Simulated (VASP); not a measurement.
A run of VASP 6.6.1 is set up as follows.

File INCAR:

```
PREC = Accurate
ENCUT = 400
EDIFF = 1E-6
ISMEAR = 0
SIGMA = 0.005
LREAL = F
LASPH = T
NELM = 60
ALGO = Fast
ISIF = 2
LWAVE = F
LCHARG = F
GGA = MK
LUSE_VDW = T
AGGAC = 0.0
PARAM1 = 0.1234
PARAM2 = 1.0
ISYM = 0
```

The input KPOINTS:

```
Automatic mesh
0
Gamma
  1 1 1
```

POSCAR

```
HO
1.0
   12.9224456750      0.0000000000      0.0000000000
    0.0000000000     13.4224456750      0.0000000000
    0.0000000000      0.0000000000     13.9224456750
O H
2 2
Direct
    0.5240000000      0.5226000000      0.5505000000
    0.5242000000      0.4872000000      0.4511000000
    0.4817000000      0.4709000000      0.5804000000
    0.4826000000      0.5392000000      0.4209000000
```

Potentials or basis: VASP PAW PBE potentials, release 64 (O, H).

Launch:

```bash
$ cat potpaw_PBE.64/O/POTCAR potpaw_PBE.64/H/POTCAR > POTCAR
$ mpirun -np 4 vasp_gam > vasp.out
```

(1) Predict the largest force.

(2) Predict the gap between the frontier levels.

Results:

(1) 0.229 eV/Å.

(2) 4.91 eV.

Caveat: the PAW data sets were made with another functional, which shifts forces and pressure a little.

Cost: the optB86b-vdW single point behind this (4 atoms in its input) needed 6.1 min on 4 MPI ranks of Intel Xeon 6975P-C (Granite Rapids). The host was shared with other jobs.
